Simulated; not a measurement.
# Relaxing bromine (Br2 molecule)

Computed with DFT, PBE, plane waves (420 eV) with PAW, scalar-relativistic.

k-point mesh 1×1×1, Fermi-Dirac smearing 0.01 eV, no spin polarisation. The box is fixed.

Starting structure:

```
Br
1.0
    12.00000    0.00000    0.00000
     0.00000   12.30000    0.00000
     0.00000    0.00000   12.60000
Br
2
Cartesian
  6.0000 6.1500 5.1500
  6.0000 6.1500 7.4500
```

Problem. What is the relaxed bond length?

Solution. 2.306 Å (start 2.300 Å).

The PBE relaxation behind this (2 atoms in its input) needed 22 s of wall time on one thread (processor not recorded). The program was a development build.
